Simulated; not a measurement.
This trial cell of Cd₂TeO was written down by chemical analogy (P-4m2, No. 115). Its size is a guess.

Space group P-4m2 (No. 115). a = 3.950 Å, b = 3.950 Å, c = 5.590 Å, α = 90.00°, β = 90.00°, γ = 90.00°
| atom | site | symmetry | x | y | z |
| --- | --- | --- | --- | --- | --- |
| Cd | 2g | 2mm. | 0.5000 | 0.0000 | 0.6800 |
| Te | 1a | -4m2 | 0.0000 | 0.0000 | 0.0000 |
| O | 1c | -4m2 | 0.5000 | 0.5000 | 0.5000 |

These are results of an electronic-structure code, DFT PBE, scalar-relativistic, plane waves, PAW, not measurements. Cutoff 420 eV, Gaussian smearing, Γ-centred meshes. Cell and atoms relax first on a coarse mesh, the cell is then made exact in the group found at 0.06 to 0.08 Å, and last on a converged mesh; the steps can't lower the symmetry of their start. No spin polarisation.

A guess keeps its type if space group and coordination stay and the shape of the cell changes little (axis ratios within about 15 %, angles within 6°); the volume may change.

**Question.** Does this structure survive the relaxation?

**Answer.** It keeps its type. The symmetry stays P-4m2 (No. 115). The volume per atom grows by 14.2 %, from 21.8 to 24.9 Å³. The shortest distance goes from 2.22 Å (Cd–O) to 2.31 Å (Cd–O). The ratio c/a of the conventional cell changes by a factor of 0.95. Counting neighbours within 15 % of an atom's shortest distance, the start has Cd 2, O 4, Te 4 and the end Cd 2, O 4, Te 4.

The zero of energy is the elements' standard structures at the same level (O₂ as a molecule); no fitted shifts are applied.

**Question.** At what energy does it end?

**Answer.** −0.56 eV/atom.

The last run used an 8×8×6 mesh (in the run's order of axes) for its 4-atom cell and Gaussian smearing of 0.10 eV. Spin–orbit coupling, which can matter for Te, is left out. The reference form of Te is held partly by dispersion forces, which this level lacks. A structure relaxed within its symmetry needn't be a true minimum. Another cell of the same search, in Pna2_1, lies 118 meV/atom lower, so this cell isn't the stable form at this level.

Cost: 3 of the runs behind this (PBE cell relaxation; inputs of 4 to 16 atoms) took 26 s to 7.5 min of wall time each, on one thread of Intel Xeon at 2.7 GHz. Launch command: `dft run input.yaml --threads 1 --pin off --max-ram 2560MiB --backend cpu --events-out ev --progress --plain --runs-dir out`. The hosts were shared, and the program was a development build.
